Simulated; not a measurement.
**Structures of CuW$_{3}$: which is lowest?**

Plane-wave DFT with scalar-relativistic PAW potentials, cutoff 420 eV, Γ-centred meshes chosen by cell and gap, Gaussian smearing with energies taken to zero width. Every cell was relaxed (cell and atoms) in a run of its own, within the symmetry of its start. Functional: PBE.

Relaxed structures (starts from databases or built by putting these elements on another compound's sites):
A. Pmmn, 8 atoms in the computed cell, a = 4.484 Å, b = 5.498 Å, c = 4.942 Å; sites (symmetry × multiplicity) Cu mm2 × 2, W m.. × 4 + mm2 × 2; start: built
B. Pm-3m, 4 atoms in the computed cell, a = 3.923 Å; sites (symmetry × multiplicity) Cu m-3m × 1, W 4/mm.m × 3; start: built
C. Pm-3n, 8 atoms in the computed cell, a = 4.947 Å; sites (symmetry × multiplicity) Cu m-3. × 2, W -4m.2 × 6; start: built
D. Fm-3m, 4 atoms in the computed cell, a = 6.256 Å; sites (symmetry × multiplicity) Cu m-3m × 4, W -43m × 8 + m-3m × 4; start: built

Question: Rank them by energy. Could pressure change the order?

Answer:
```csv
structure,group,E − E(lowest) (meV/atom),V (Å³/atom),gap on mesh (eV)
C,Pm-3n,0.0,15.14,0.00
B,Pm-3m,20.0,15.10,0.00
A,Pmmn,90,15.23,0.00
D,Fm-3m,149,15.30,0.00
```

C is lowest, 20 meV/atom under B. The two lowest differ in volume by under 3 %, too little for a first-order estimate of what pressure does to that pair (other pairs aren't weighed here); with rigid cells even 3 % in favour of the higher one would need about 7 GPa. Other structures may lie lower than all of these, and vibrations aren't counted.

Spin-orbit coupling is left out, which matters for the bands of heavy elements.

Timing: 4 timed runs behind this (PBE cell relaxation; inputs of 4 to 8 atoms) took 75 s to 10 min of wall time each, on one thread (processor not recorded). Launch command: `dft run input.yaml --threads 1 --pin off --max-ram 2560MiB --backend cpu --events-out ev --progress --plain --runs-dir out`. The program was a development build.
